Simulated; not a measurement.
## (111) slab of diamond, 10.8 Å thick as cut, ended by F

PAW, plane waves, no spin–orbit coupling unless named; atoms relaxed with PBEsol, the curve by HSE06. The curve holds the local part of the PAW potentials, so its shape inside matter depends on the files.

```
C F
1.0
     1.77690   -1.77690    0.00000
     0.00000    1.77690   -1.77690
    15.16808   15.16808   15.16808
C F
12 2
Direct
  0.99983 0.99895 0.70522
  0.99881 0.99800 0.47107
  0.99930 0.99821 0.29544
  0.99930 0.99853 0.52964
  0.33252 0.66477 0.31466
  0.33272 0.66528 0.54916
  0.33240 0.66469 0.37344
  0.33304 0.66550 0.60775
  0.66566 0.33128 0.39294
  0.66644 0.33214 0.62725
  0.66545 0.33131 0.45154
  0.66659 0.33243 0.68600
  0.99960 0.99881 0.75700
  0.99969 0.99835 0.24365
```

Planar mean of the electrostatic potential energy along the normal, from the vacuum level:

z (Å), v (eV) and a bar:
```
     0.00       0.00 ##############################
     0.29       0.00 ##############################
     0.73       0.00 ##############################
     1.02       0.00 ##############################
     1.31       0.00 ##############################
     1.75       0.00 ##############################
     2.04       0.00 ##############################
     2.34       0.00 ##############################
     2.77       0.00 ##############################
     3.07       0.00 ##############################
     3.36       0.00 ##############################
     3.79       0.00 ##############################
     4.09       0.00 ##############################
     4.38       0.00 ##############################
     4.82      -0.02 ##############################
     5.11      -0.09 ##############################
     5.40      -0.36 ##############################
     5.84      -3.68 ##########################
     6.13      -9.70 ####################
     6.42     -12.65 #################
     6.71     -11.97 #################
     7.15      -9.91 ####################
     7.44     -17.93 ###########
     7.74     -25.72 ###
     8.17     -27.81 #
     8.47     -21.30 #######
     8.76     -13.16 ################
     9.20     -10.71 ###################
     9.49     -17.77 ###########
     9.78     -25.52 ###
    10.22     -27.98 
    10.51     -21.67 #######
    10.80     -13.49 ################
    11.24     -10.60 ###################
    11.53     -17.51 ###########
    11.82     -25.32 ###
    12.26     -28.08 
    12.55     -21.92 #######
    12.84     -13.73 ###############
    13.28     -10.50 ###################
    13.57     -17.27 ############
    13.87     -25.13 ###
    14.30     -28.17 
    14.60     -22.14 #######
    14.89     -13.94 ###############
    15.33     -10.39 ###################
    15.62     -17.02 ############
    15.91     -24.94 ####
    16.35     -28.27 
    16.64     -22.37 ######
    16.93     -14.16 ###############
    17.37     -10.25 ###################
    17.66     -16.65 ############
    17.95     -24.64 ####
    18.39     -28.33 
    18.68     -22.60 ######
    18.97     -14.08 ###############
    19.41     -10.24 ###################
    19.70     -12.84 ################
    20.00     -11.82 #################
    20.29      -7.27 ######################
    20.73      -0.67 #############################
    21.02      -0.19 ##############################
    21.31      -0.05 ##############################
    21.75      -0.01 ##############################
    22.04      -0.01 ##############################
    22.33      -0.01 ##############################
    22.77       0.00 ##############################
    23.06       0.00 ##############################
    23.35       0.00 ##############################
    23.79       0.00 ##############################
    24.08       0.00 ##############################
    24.37       0.00 ##############################
    24.81       0.00 ##############################
    25.10       0.00 ##############################
    25.40       0.00 ##############################
    25.83       0.00 ##############################
    26.13       0.00 ##############################
```

Problem. How far below the vacuum level do the top filled and the lowest empty level lie, by each functional?

Solution. PBEsol: 7.68 and 3.39 eV (gap 4.29 eV, a 6×6×1 mesh); HSE06: 8.72 and 2.73 eV (gap 6.00 eV, a 4×4×1 mesh); r²SCAN: 7.96 and 3.04 eV (gap 4.92 eV, a 4×4×1 mesh). Either level can be a surface state and not a band edge of the crystal.

All three functionals place the lowest empty level below the vacuum level, so the fluorinated slab has a positive electron affinity. This fits the polarity of the C–F bond: fluorine draws electrons outward, and the resulting surface dipole raises the vacuum level relative to the carbon interior. Hydrogen, less electronegative than carbon, reverses the dipole and is known to give diamond a negative affinity. The potential returns to the same value on both sides, as expected for two equivalent faces whose dipoles cancel across the slab.

From PBEsol through r²SCAN to HSE06 the filled level sinks and the empty one rises, probably in part because nonlocal exchange separates them in the hybrid. The HSE06 gap of 6.00 eV exceeds the known gap of bulk diamond. Confinement in the thin film is a likely cause, as is a coarse mesh that can miss the conduction minimum, which lies away from the zone centre. The sign of the affinity is therefore better supported than its bulk-limit magnitude.

Wall-clock times: PBEsol single point (2 atoms), 2 s; r2SCAN single point (2 runs, 2 to 14 atoms), 2.4 to 2.5 s each; PBEsol relaxation (14 atoms), 4.3 s; HSE06 single point (2 runs, 2 to 14 atoms), 6.7 to 48 s each. They ran on one NVIDIA GB300 GPU, with 8 threads of Arm Neoverse V2. The times give a sense of scale, and aren't a controlled comparison. The hosts were shared, so the times are rough. The program was a development build.
